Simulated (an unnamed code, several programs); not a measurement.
AgTlS2, ordered on the zincblende lattice (R3m) with 8 atoms a cell, relaxed with r2SCAN in the unnamed code (plane waves, PAW): the symmetry is R3m (No. 160, trigonal); a = 4.189 Å, c = 41.530 Å in the conventional setting, 26.30 Å³ an atom. Ag is surrounded by 4 S at 2.46–2.61 Å; Ag is surrounded by 4 S at 2.45–2.55 Å; Tl is surrounded by 4 S at 2.46–2.71 Å; Tl is surrounded by 4 S at 2.65–2.80 Å; S is surrounded by 4 Ag at 2.45–2.46 Å; S is surrounded by 1 Tl at 2.46 Å and 3 Ag at 2.55 Å; S is surrounded by 4 Tl at 2.71–2.80 Å; S is surrounded by 1 Ag at 2.61 Å and 3 Tl at 2.65 Å. The cell was then scaled with its shape and fractional coordinates held, which makes it stiffer than a relaxed compression. No spin polarisation and no zero-point or thermal motion; the cell was built from a prototype and may be hypothetical.

```
V (Å³/atom)  E (meV/atom)
     24.720         17.24
     26.298          0.00
     27.087          3.63
     27.876         13.67
```

(1) Pass a cubic E = c₀ + c₁u + c₂u² + c₃u³, with u = V − 26.495 Å³, through these points.

(2) Where is the minimum, and what bulk modulus follows?

(3) Predict the energy and the pressure at the withheld volume, 25.509 Å³.

Answers

(1) c₀ = 0.23, c₁ = +2.375, c₂ = 5.942, c₃ = -0.4471 (meV and Å³).

(2) dE/du = 0 at u = -0.196, so V₀ = 26.30 Å³. B = V₀ d²E/dV² = 26.30 × (2c₂ + 6c₃u) = 26.30 × 12.409 = 326 meV/Å³, and 1 meV/Å³ is 0.16022 GPa: 52 GPa. A third-order Birch-Murnaghan fit to all five points gives 26.30 Å³ and 52 GPa.

(3) With u = -0.986: E ≈ 4.09 meV and P = −dE/dV ≈ +1.71 GPa. The run gives 4.04 meV and, from its stress, +1.70 GPa.

Cost: 5 of the runs behind this (r2SCAN single point; inputs of 8 atoms) took 32 to 36 s of wall time each (median 34 s), on 2 threads of Arm Neoverse V1. Launch command: `dft run input.yaml --threads 2 --pin off --max-ram 3686MiB --backend cpu --events-out ev --progress --plain --runs-dir out`. The hosts were shared with other jobs. The unnamed code was a development build.
